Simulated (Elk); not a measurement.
# Ba (bcc type) with the speed of light scaled

```yaml
crystal:
  lattice:
    - [-2.51247, 2.51247, 2.51247]
    - [2.51247, -2.51247, 2.51247]
    - [2.51247, 2.51247, -2.51247]
  atoms:
    - { symbol: Ba, position: [0.00000, 0.00000, 0.00000] }
```

The cell is held at a set volume and isn't relaxed, so it needn't be at zero pressure.

All numbers are PBE results (scalar-relativistic) from Elk 11.2.3 (with local patches), with a Γ-centred 11×11×11 k mesh, Fermi–Dirac smearing of 0.082 eV, R·Kmax = 7.5, lmax = 8, sphere radii Ba 2.60 bohr, no spin polarisation. Methods: all-electron APW+lo with Dirac cores.

Spin–orbit coupling is left out of the bands (the Dirac cores keep it), which matters for the heavy atoms. Elk's basis wasn't converged run by run.

The speed of light is multiplied by the factor in the first column at a fixed cell: 100 is the non-relativistic limit, and factors under 1 make relativity stronger than in nature. Core levels are depths below the Fermi level (valence top where gapped); d and s states are counted within 12 eV under the Fermi level.

```json
{"c/c0": "0.9", "N(EF), interpolated DOS (states/eV/atom)": "1.16", "Ba 4s (eV)": "243.9", "Ba 4p splitting (eV)": "19.55", "filled s in the sphere (e)": "0.07", "sphere electrons − Z, Ba": "-2.752"}
{"c/c0": "1", "N(EF), interpolated DOS (states/eV/atom)": "1.22", "Ba 4s (eV)": "238.8", "Ba 4p splitting (eV)": "15.38", "filled s in the sphere (e)": "0.07", "sphere electrons − Z, Ba": "-2.762"}
{"c/c0": "1.15", "N(EF), interpolated DOS (states/eV/atom)": "?", "Ba 4s (eV)": "233.9", "Ba 4p splitting (eV)": "11.29", "filled s in the sphere (e)": "0.07", "sphere electrons − Z, Ba": "-2.771"}
{"c/c0": "2", "N(EF), interpolated DOS (states/eV/atom)": "1.41", "Ba 4s (eV)": "224.3", "Ba 4p splitting (eV)": "3.52", "filled s in the sphere (e)": "0.06", "sphere electrons − Z, Ba": "?"}
{"c/c0": "100", "N(EF), interpolated DOS (states/eV/atom)": "1.48", "Ba 4s (eV)": "219.9", "Ba 4p splitting (eV)": "0.00", "filled s in the sphere (e)": "0.06", "sphere electrons − Z, Ba": "-2.801"}
```

(1) What belongs in the row "2", column "sphere electrons − Z, Ba"?

(2) Give the missing entry: row "1.15", column "N(EF), interpolated DOS (states/eV/atom)".

## Answers

(1) -2.791.

(2) 1.28.

Time and hardware: 5 timed runs behind this took 17 to 19 s of wall time each (median 18 s), on one thread of Arm Neoverse V2. Launch command: `OMP_NUM_THREADS=1 elk`. The hosts were shared with other jobs, which can slow a run.
